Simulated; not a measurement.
System: GdZn, 2 atoms in the cell.

The calculation used PBE with spin–orbit coupling, plane waves, PAW datasets (generated hard set).

Cutoff 700 eV; k-mesh 6×6×6 Γ-centred; Fermi–Dirac smearing of 0.1 eV; starting moments Gd1 7 μB along [0, 0, 1].

```
Gd Zn
1.0
     3.60000    0.00000    0.00000
     0.00000    3.60000    0.00000
     0.00000    0.00000    3.78000
Gd Zn
1 1
Cartesian
  0.0000 0.0000 0.0000
  1.8000 1.8000 1.8900
```

(1) Would the cell expand or shrink if it were free to relax?

## Answers

(1) The pressure is -2.05 GPa, so at these settings the cell is stretched and would shrink.

The stress includes the program's correction for the finite plane-wave basis.

The cell is a model and need not be the structure known for this compound. The k-mesh is modest, so these values aren't fully converged in k. With an open f shell the self-consistent state may not be the lowest one.
